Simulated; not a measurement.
Mg-25 NMR of the central transition in CsMgPO4

Cell: a COD entry whose atoms were relaxed with PBE, the cell held.

Space group P2_1/c (No. 14); a = 5.5034, b = 8.9550, c = 10.9927 Å, β = 119.35°.

```csv
site,Wyckoff,site symmetry,x,y,z
Cs,4e,1,0.5428,0.9969,0.7902
Mg,4e,1,0.1604,0.8182,0.4198
P,4e,1,0.8246,0.7036,0.0850
O13,4e,1,0.5287,0.7620,0.9793
O17,4e,1,0.8980,0.7579,0.2327
O21,4e,1,0.0370,0.7671,0.0436
O25,4e,1,0.8308,0.5317,0.0829
```

One atom of each set is listed.

Level of theory: DFT, PBE, plane waves and PAW, with spin–orbit coupling, 420 eV cutoff, Γ-centred 4×3×2 k-points, Fermi–Dirac smearing 0.02 eV.

Mg-25 has I = 5/2 and Q = 199.4 mb (Pyykkö 2018); at 16.4 T its Larmor frequency is ν₀ = 42.8 MHz. Only the quadrupole interaction is simulated: positions count from each site's isotropic chemical shift, and J coupling is left out, as are shift anisotropy and dipolar coupling, which fast spinning averages.

Simulated pattern of one Mg site (fast magic-angle spinning, Gaussian broadening 0.06 kHz):

offset (kHz), height and a bar:
```
   -1.915          0 
   -1.854          2 
   -1.793          7 ##
   -1.731          8 ##
   -1.670          8 ##
   -1.609          8 ###
   -1.548          9 ###
   -1.487          9 ###
   -1.426          9 ###
   -1.365         11 ###
   -1.304         26 ########
   -1.243         40 ############
   -1.182         46 ##############
   -1.121         56 #################
   -1.060         86 ##########################
   -0.998         87 ##########################
   -0.937         69 #####################
   -0.876         62 ###################
   -0.815         60 ##################
   -0.754         59 ##################
   -0.693         60 ##################
   -0.632         63 ###################
   -0.571         67 ####################
   -0.510         78 #######################
   -0.449        100 ##############################
   -0.388         86 ##########################
   -0.327         68 #####################
   -0.265         60 ##################
   -0.204         54 ################
   -0.143         36 ###########
   -0.082          4 #
   -0.021          0
```

(1) Which |C_Q| and η does the pattern imply?

Results:

(1) The pattern spans 1.70 kHz before broadening and its centre of gravity is at -0.743 kHz, which fixes P_Q; the places of the horns and steps fix η. That gives P_Q = 2.30 MHz, |C_Q| = 2.27 MHz and η = 0.30. The sign of C_Q can't be read from the pattern.

The database positions were far from equilibrium, so the relaxed structure may not be the compound's real one.

The run behind this (28 atoms in its input) needed 7.7 min of wall time on one thread of Intel Xeon 6975P-C (Granite Rapids). Command: `dft run input.yaml --threads 1 --pin off --max-ram 3072MiB --backend cpu --events-out ev --progress --plain --runs-dir out`. The host was shared, so the time is rough. The program was a development build.
